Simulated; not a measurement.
The elements of this relaxed trial crystal are hidden behind letters.

```
lattice vectors (Å)
   6.2429    0.0000    0.0000
   0.0000    6.2429    0.0000
   0.0000    0.0000    2.5041
fractional positions
X 0.0000 0.0000 0.0000
X 0.5000 0.5000 0.0000
Z 0.1251 0.3749 0.0000
Z 0.3749 0.8749 0.0000
Z 0.8749 0.6251 0.0000
Z 0.6251 0.1251 0.0000
```

Theory: DFT PBE, scalar-relativistic, plane waves, PAW. Plane waves to 420 eV, a 6×6×16 mesh through Γ for the 6-atom cell and 0.10 eV Gaussian smearing; no spin polarisation.

```
Space group                               : P4/mbm (No. 127)
Conventional cell                         : a = 6.243 Å, c = 2.504 Å
Volume per atom                           : 16.27 Å³
Density                                   : 3.06 g/cm³
Formation energy                          : +0.06 eV/atom
Gap on the 6×6×16 mesh of the 6-atom cell : 0 eV (a metal)
```

Energies are uncorrected and count from the elements' standard states at the same level.

**Question.** X is a p-block element of period 3 and Z is a p-block element of period 3. Which elements are they?

**Answer.** X = Si, Z = P, so the formula is SiP2. Density times volume gives a mean mass of 3.06 × 16.27/1.6605 = 30.0 u per atom, and this set has 30.0 u. Among the elements that the hints allow, noble gases aside, only these give it. Around Si lie 4 P at 2.47 Å and 2 Si at 2.50 Å; P is surrounded by 1 P at 2.21 Å, 2 Si at 2.47 Å and 2 P at 2.50 Å.

A structure relaxed within its symmetry needn't be a true minimum.

Wall-clock times with 6 atoms in the input, where recorded: PBE single point, 2.7 s; PBE cell relaxation (2 runs), 44 to 75 s each. They ran on one thread of Arm Neoverse V2. Launch command: `dft run input.yaml --threads 1 --pin off --max-ram 2048MiB --backend cpu --events-out ev --progress --plain --runs-dir out`. Each time covers all that its run computed. The hosts were shared, and the program was a development build.
